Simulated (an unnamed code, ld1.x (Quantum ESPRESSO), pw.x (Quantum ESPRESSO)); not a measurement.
# Equation-of-state test of one TM potential (rhodium)

| Item | Value |
| --- | --- |
| Element | rhodium |
| Generator | ld1.x (Quantum ESPRESSO) 7.5 |
| Type | norm-conserving Troullier–Martins (Kleinman–Bylander form) |
| Functional | PBEsol |
| Relativity | scalar-relativistic |
| Frozen core | [Kr] |
| Valence charge | 9 |
| Reference configuration | 4d8 5s1 5p0 |
| Partial waves | 5p (bound, empty): rc 2.95 bohr; 4d (bound): rc 2.05 bohr; 5s (bound): rc 2.15 bohr |
| Local potential | the s channel |
| Core correction | none |

Atomic tests: cutoffs needed: 50 Ry and 70 Ry (the cutoffs (Ry, on a coarse ladder) from which the occupation-weighted sum of valence levels, in a spherical-Bessel basis at the reference potential, stays within 10 and 1 mRy of its value at 400 Ry); ghost test: no extra level below or beside the all-electron valence levels (p, d, s, f tested) (spherical-Bessel basis up to 400 Ry, 20 bohr box); largest excitation error: -1155 meV (all-electron minus pseudo) for 4d5 5s0 5p0, out of 7 test configurations.

Crystal test: bcc Rh in pw.x 7.5, no spin, 15³ k-points, Fermi–Dirac smearing 0.01 Ry, cutoffs 85/340 Ry. The reference is all-electron LAPW (unnamed code) with the same functional, mesh and smearing; V0 and B0 come from Birch–Murnaghan fits to the pressures at five volumes. Errors are pseudo minus all-electron; Δ is the rms difference of the E(V) curves that follow from these fits, minima aligned, over ±6 % about the mean V0. Mesh and smearing are coarse, so the numbers serve the comparison and aren't converged zero-temperature values; the lattice is a test structure that the element need not adopt.

All-electron: a0 = 3.032 Å (V0 = 13.94 Å³/atom), B0 = 264.3 GPa.

Task: How far does the potential miss the all-electron equation of state?

Result: mean pressure error (GPa): +18.07. The pressure does not cross zero within the volumes sampled, so no fit is given. The largest radius (2.95 bohr) exceeds half the bond length (2.48 bohr), so the spheres overlap, which is one possible source of error among others. This is a poor potential for the solid.

| V (Å³/atom) | P all-electron (GPa) | P pseudo (GPa) |
| --- | --- | --- |
| 13.245 | 15.36 | 37.24 |
| 13.593 | 7.06 | 26.81 |
| 13.942 | -0.07 | 17.79 |
| 14.291 | -6.19 | 10.00 |
| 14.639 | -11.44 | 3.26 |

Task: At the middle volume, how do free energy and pressure move when the wave cutoff is lowered (ecutrho kept at four times it)?

Result:

```json
{"cutoff (Ry)": "38", "shift of F (meV/atom)": "+929.1", "shift of P (GPa)": "-70.26"}
{"cutoff (Ry)": "51", "shift of F (meV/atom)": "+19.1", "shift of P (GPa)": "-1.71"}
{"cutoff (Ry)": "68", "shift of F (meV/atom)": "+7.1", "shift of P (GPa)": "-0.10"}
```

The run at the middle volume (120 k-points, 7 iterations) took about 30 s on one core of a shared host (Neoverse-N1, 64 threads, 498 GiB, load 27).
